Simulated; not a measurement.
Runs of the program on NiF2. It takes space group P-3m1 (No. 164, trigonal). The conventional cell has a = 2.880 Å, b = 2.880 Å, c = 4.646 Å, α = 90.00°, β = 90.00°, γ = 120.00°. Ni (site symmetry -3m) is surrounded by 6 F at 2.03 Å. Around F (site symmetry 3m) lie 3 Ni at 2.03 Å. The cell comes from a database or a generator and needn't be the stable form of this composition.

| level | spin | U | fixed moment (μB) | gap on the mesh (eV) | pressure (GPa) | moment (μB) | largest force (eV/Å) |
| --- | --- | --- | --- | --- | --- | --- | --- |
| PBEsol+U | collinear, ferromagnetic start | Ni d U = 5 eV | 4 | - | 28.7 | 4.00 | 2.11 |
| LDA+U | collinear, random start | Ni d U = 8 eV | - | (a) | -5.1 | 2.00 | (b) |
| PBEsol+U | non-collinear, random start, SOC | Ni d U = 4 eV | - | 3.90 | -0.3 | - | 1.12 |
| LDA+U | collinear, random start | Ni d U = 7 eV | - | 4.77 | -5.6 | 2.00 | 1.42 |
| PBEsol+U | collinear, random start | Ni d U = 4 eV | - | 3.90 | -0.3 | 2.00 | 1.12 |

Alike in all rows: task single point; potentials or basis built-in PAW; cell as given; k mesh 7 × 7 × 4; cutoff (eV) 420; smearing gaussian 0.05 eV.

Question: Fill in the values left out.

Answer: (a) 4.93; (b) 1.41.

Caveats: the magnetic or orbital state may not be the lowest; the PAW data sets come from PBE, with cores solved anew for the run's functional, which leaves a small shift of forces and pressure; forces of over 1 eV/Å show positions far from the minimum, so gaps and moduli don't describe the material at rest; a cell with one magnetic atom can't hold antiferromagnetic order, which such compounds often take (some runs); odd divisions of the mesh miss points on the zone boundary, where band edges often lie, so the gap on the mesh can be too wide (some runs); the thresholds are loose for stress (some runs); the pressure on the cell as given is tens of GPa (some runs).

A k mesh can miss the band edges.

Wall times with 3 atoms in the input: LDA+U single point (2 runs), 3.2 s each; PBEsol+U single point (2 runs), 2 to 6.4 s each; PBEsol+U single point with spin-orbit coupling, 22 s. They ran on 2 threads of Intel Xeon Platinum 8488C (Sapphire Rapids). Launch command: `dft run input.yaml --threads 2 --pin off --max-ram 5632MiB --backend cpu --events-out ev --progress --plain --runs-dir out`. This isn't a like-for-like benchmark. The hosts were shared, so the times are rough. The program was a development build.
